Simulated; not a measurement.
Notes on ThIr₂

```
Ir Th
1.0
     0.00000    3.82872    3.82872
     3.82872    0.00000    3.82872
     3.82872    3.82872    0.00000
Ir Th
4 2
Direct
  0.62500 0.62500 0.62500
  0.12500 0.62500 0.62500
  0.62500 0.62500 0.12500
  0.62500 0.12500 0.62500
  0.00000 0.00000 0.00000
  0.25000 0.25000 0.25000
```

Level: PBE, no spin polarisation; 420 eV; 8×8×8 Γ-centred mesh; fermi-dirac occupations (width 0.1 eV); the program, fixed geometry.

Problem. Is there a gap?

Solution. It is a metal, with about 5.6 states/eV a cell as the mean within 0.25 eV of the Fermi level, mostly Ir d (49 %), Th d (24 %) and Th f (15 %).

Problem. How is the charge shared?

Solution. Bader charges in e: Th +1.60, Ir -0.80. In the mean Th gives up most and Ir takes most.

Problem. Is the cell too large or too small?

Solution. The pressure is 4.4 GPa (compression positive), so with the atoms held at these fractions the cell would first expand.

Problem. Describe some of the short contacts.

Solution. Ir–Ir at 2.71 Å: least valence density 0.45 e/Å³ and ELF 0.37 there. Ir–Th at 3.17 Å: least valence density 0.25 e/Å³ and ELF 0.23 there. Th–Th at 3.32 Å: least valence density 0.16 e/Å³ and ELF 0.07 there. Both are smooth PAW fields, read partly inside the augmentation spheres.

Origin: a known structure type with other elements, at an estimated volume, so it need not be a known compound. Caveats: many states at the Fermi level without spin polarisation, so a magnetic state may lie lower.

The run behind this (6 atoms in its input) needed 40 s on one thread (processor not recorded). The program was a development build.
